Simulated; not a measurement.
The calculation used DFT PBE, scalar-relativistic, plane waves, PAW. All cells share a 420 eV cutoff and Γ-centred k meshes spaced at most about 0.3 Å⁻¹ (about 0.25 or finer for metals, 2π included). No spin polarisation.

Temperature and zero-point effects are left out.

Compare these two cells of As3Se, each relaxed at this level.

A.

```
CELL_PARAMETERS angstrom
3.79954 0.00000 0.00000
0.00000 5.54996 0.00000
0.00000 0.00000 4.15193
ATOMIC_POSITIONS crystal
As 0.50000 0.50000 0.62309
As 0.00000 0.50000 0.22144
As 0.50000 0.00000 0.66955
Se 0.00000 0.00000 0.16592
```

B.

```
CELL_PARAMETERS angstrom
7.40204 0.00000 0.00000
-3.70102 6.41036 0.00000
0.00000 0.00000 4.25602
ATOMIC_POSITIONS crystal
As 0.15471 0.30943 0.17516
As 0.15471 0.84529 0.17516
As 0.69057 0.84529 0.17516
As 0.84529 0.15471 0.82484
As 0.84529 0.69057 0.82484
As 0.30943 0.15471 0.82484
Se 0.33333 0.66667 0.86255
Se 0.66667 0.33333 0.13745
```

Question: Which form is favoured at zero pressure, and by what margin per atom?

Answer: B is lower, by 15 meV/atom. A has space group Pmm2 (No. 25), 21.9 Å³/atom and no gap on its mesh; B has space group P-3m1 (No. 164), 25.2 Å³/atom and no gap. Counting As atoms around Se (those within 1.25 times the shortest such distance or 1.15 times the sum of covalent radii), A has Se 6 and B has Se 3. A holds As–As chains (shortest 2.53 Å); B holds As–As units of three or more atoms (shortest 2.48 Å). Even the lower one lies +0.08 eV/atom against the reference forms of the elements (uncorrected), so neither is stable at this level. In A, As on its first site has 2 As at 2.53 Å, 2 As at 2.78 Å and 2 As at 3.13 Å; around As on its second site lie 2 As at 2.53 Å, 2 Se at 2.78 Å and 2 As at 3.13 Å; Se is surrounded by 6 As at 2.78–2.83 Å; 1 more site not described. In B, As is surrounded by 2 As at 2.48 Å and 1 Se at 2.65 Å; around Se lie 3 As at 2.65 Å. Both come from invented guesses. The lowest form computed isn't among them: it has space group P2_1/m (No. 11), 23.3 Å³/atom and lies 38 meV/atom below the best shown.

The k mesh leaves some 4 meV/atom of noise in the energy of each metallic cell. No dispersion correction is applied, so the spacing and binding between layers, chains or molecules are poorly described (P-3m1), and this can change margins and order among such cells. In Pmm2 an odd number of electrons in the primitive cell allows no gap without spin; a larger cell or a magnetic state could open one. Cells relaxed within their symmetry can be saddle points. Some structure types and database cells were kept out of the candidates from the start, so a known form may be missing.

B's slight advantage probably comes from its closer match to arsenic's preference for three directional p bonds. Its coordinates describe a buckled network like a grey-arsenic layer, with selenium replacing some of the arsenic. The As–As contacts are ordinary single bonds, but the As–Se contacts at 2.65 Å are long. Selenium normally forms two bonds and brings one more valence electron than arsenic, so a three-connected site suggests partial filling of As–Se antibonding states. This would weaken those contacts and fits the absence of a gap. In A, selenium has six still longer contacts, which points to delocalised, electron-deficient p bonding rather than normal covalent bonds.

Neither cell therefore satisfies selenium's valence, which probably explains why both lie above the elements even though As–Se bonding is favourable in known arsenic selenides. The P2_1/m form lowers the energy but not enough to reverse that result. B's preference was computed at zero pressure and need not survive compression: A is denser, so sufficient pressure should favour it over B.
